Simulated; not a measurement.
**What DFT gives for InH$_{4}$**

```
CELL_PARAMETERS angstrom
0.00000 4.58549 0.00000
4.47428 -2.29274 0.00000
-0.15447 2.29274 -7.70154
ATOMIC_POSITIONS crystal
In 0.92580 0.75000 0.75000
In 0.07420 0.25000 0.25000
H 0.96980 0.45090 0.80350
H 0.32240 0.04910 0.69650
H 0.03020 0.54910 0.19650
H 0.67760 0.95090 0.30350
H 0.74930 0.64670 0.57650
H 0.67910 0.85330 0.92350
H 0.25070 0.35330 0.42350
H 0.32090 0.14670 0.07650
```

Level: PBE, no spin polarisation; 420 eV; 5×5×5 Γ-centred mesh; fermi-dirac occupations (width 0.0212 eV); the program, fixed geometry.

(1) Is the cell too large or too small?

(2) Which element gives electrons and which takes them?

(3) What is the formation energy?

(4) Which atom feels the largest force, and which way?

(5) Is there a gap?

Origin: a known structure type with other elements, at an estimated volume, so it need not be a known compound. Caveats: the Fermi level lies in a narrow band between gaps, which spin or distortion may split; the k mesh is coarse if the cell is a metal.

Results:

(1) The pressure is 2.2 GPa (compression positive), so with the atoms held at these fractions the cell would first expand; the forces are large, so a full relaxation may end otherwise. The principal stresses 0.6, 2.6, 3.4 GPa differ, so its shape would change too.

(2) Bader charges in e: In +0.99, H -0.25. In the mean In gives up most and H takes most.

(3) 0.81 eV an atom against the elements' usual phases (free molecules for gases, crystals otherwise, with no correction for O₂ or N₂), so at this geometry it isn't bound against them. Relaxing would lower it.

(4) The largest is on H7 (and as large on other atoms): 1.01 eV/Å, components (-0.19, -0.57, 0.82). It makes 176° with the line to a nearest neighbour, In1 at 1.71 Å, pointing away from it.

(5) It is a metal, with about 8.1 states/eV a cell as the mean within 0.25 eV of the Fermi level, mostly H s (69 %) and In p (28 %).

Cost: the run behind this (10 atoms in its input) took 2.9 min of wall time on one thread (processor not recorded). The program was a development build.
